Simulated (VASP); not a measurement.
The system is AlGaN2.

```xyz
8
Lattice="3.0445 0.0000 0.0000 -1.5222 2.6366 0.0000 0.0000 0.0000 13.2115" Properties=species:S:1:pos:R:3 pbc="T T T"
Al    0.0000    0.0000    0.0000
Al    0.0000    0.0000    6.6057
Ga    0.0000    1.7577    9.9086
Ga    1.5222    0.8789    3.3029
N     0.0000    1.7577    1.1216
N     0.0000    1.7577    5.4841
N     1.5222    0.8789    7.7274
N     1.5222    0.8789   12.0899
```

The cell was built by a generator and needn't be a form met in nature.

| Quantity | Value |
| --- | --- |
| Program | VASP 6.6.1 |
| Task | relaxation of cell and atoms |
| Functional | PBE |
| Potentials or basis | VASP PAW PBE potentials, release 64 (Al, Ga_d, N) |
| Cutoff | 520 eV |
| k mesh | 5 × 5 × 1 |
| Occupations | gaussian, width 0.15 eV |
| Spin | no spin polarisation |

At the start: pressure -15.7 GPa; volume 13.26 Å³/atom.

Where does the relaxation end?

Over 22 steps the energy falls by 808.3 meV/atom and the volume is 9.23 Å³/atom (-30.4 %); space group P6_3/mmc (No. 194, to 0.05 Å).

The path:
| step | energy change (eV) | largest force (eV/Å) | pressure (GPa) | volume (Å³) |
| --- | --- | --- | --- | --- |
| 1 | 0.0000 | 0.4778 | -15.71 | 106.05 |
| 2 | -1.6275 | 2.3830 | 1.37 | 87.16 |
| 3 | -1.6540 | 2.7707 | 4.95 | 85.43 |
| 4 | -2.9430 | 3.9657 | 7.50 | 79.28 |
| 5 | 0.1635 | 2.1982 | 76.30 | 60.35 |
| 6 | -3.2003 | 4.9809 | 18.96 | 74.24 |
| 7 | -3.3044 | 5.7557 | 31.51 | 68.84 |
| 8 | -3.8234 | 4.5015 | 30.23 | 68.08 |
| 9 | -3.8925 | 2.9807 | 31.14 | 67.32 |
| 10 | -3.9162 | 3.4488 | 30.21 | 67.54 |
| 11 | -4.5258 | 3.0110 | 22.76 | 68.99 |
| 12 | -5.7463 | 1.8205 | 3.96 | 73.41 |
| 13 | -5.8829 | 0.0021 | -19.55 | 82.59 |
| 14 | -6.1621 | 0.6562 | -11.11 | 78.48 |
| 15 | -6.1637 | 0.7206 | -9.24 | 78.14 |
| 16 | -6.2947 | 0.5935 | -8.23 | 77.14 |
| 17 | -6.4545 | 0.1411 | -1.13 | 74.17 |
| 18 | -6.4559 | 0.1865 | -2.31 | 74.42 |
| 19 | -6.4558 | 0.1736 | -0.88 | 74.34 |
| 20 | -6.4635 | 0.0682 | 0.16 | 74.07 |
| 21 | -6.4647 | 0.0384 | 0.00 | 74.00 |
| 22 | -6.4660 | 0.0142 | 0.41 | 73.85 |

Final structure:
```yaml
crystal:
  lattice:
    - [2.92953, 0.00000, 0.00000]
    - [-1.46476, 2.53705, 0.00000]
    - [0.00000, 0.00000, 9.93659]
  atoms:
    - { symbol: Al, position: [0.00000, 0.00000, 0.00000] }
    - { symbol: Al, position: [0.00000, 0.00000, 0.50000] }
    - { symbol: Ga, position: [0.33333, 0.66667, 0.75000] }
    - { symbol: Ga, position: [0.66667, 0.33333, 0.25000] }
    - { symbol: N, position: [0.33333, 0.66667, 0.11536] }
    - { symbol: N, position: [0.33333, 0.66667, 0.38464] }
    - { symbol: N, position: [0.66667, 0.33333, 0.61536] }
    - { symbol: N, position: [0.66667, 0.33333, 0.88464] }
```

Caveat: the k mesh is coarse (spacing up to 0.48 Å⁻¹), so the values aren't converged; the volume moved by over 15 % at a fixed basis, so the end points are rough.

Timing: the PBE cell relaxation behind this (8 atoms in its input) took 33 s (wall time) on 4 MPI ranks of Intel Xeon 6975P-C (Granite Rapids). The command was `mpirun -np 4 vasp_std > vasp.out`. The host was shared with other jobs.
